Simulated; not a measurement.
This run works on a generated trial structure, not on a known crystal.

Input and command of a plane-wave DFT calculation:

```yaml
crystal:
  lattice:
    - [3.2841994289, -4.5770599787, 0.0]
    - [3.2841994289, 4.5770599787, 0.0]
    - [0.0, 0.0, 3.2929829357]
  atoms:
    - { symbol: In, position: [0.0, 0.5, 0.0] }
    - { symbol: In, position: [0.5, 0.0, 0.0] }
    - { symbol: In, position: [0.0, 0.0, 0.5] }
    - { symbol: Ga, position: [0.5, 0.5, 0.5] }
    - { symbol: "N", position: [0.7542346156, 0.7542346156, 0.0] }
    - { symbol: "N", position: [0.2457653844, 0.2457653844, 0.0] }
    - { symbol: "N", position: [0.7243514969, 0.2756485031, 0.5] }
    - { symbol: "N", position: [0.2756485031, 0.7243514969, 0.5] }
basis:
  ecutwfc: 420
kpoints:
  mp_grid: { grid: [8, 8, 12] }
hamiltonian:
  xc: pbe
scf:
  occupations: { method: gaussian, width: 0.1 }
output:
  forces: true
  stress: true
  eigenvalues: true
relax:
  adjacent_minimum: "off"
  f_tol: 0.01
  max_steps: 80
  cell: { stress_tol: 0.05 }
```

```bash
dft run input.yaml --threads 1 --pin off --max-ram 2560MiB --backend cpu --events-out ev --progress --plain --runs-dir out
```

Processor: Arm Neoverse V2, 1 thread, on a host shared with other jobs.

Task: Estimate time, memory and problem size.

Result: About 91 s, peak memory 0.71 GiB. It solves 44 bands at 147 k points (after reduction by symmetry) with about 1927 plane waves (on the last cell), in 12 SCF iterations over 2 ionic steps.
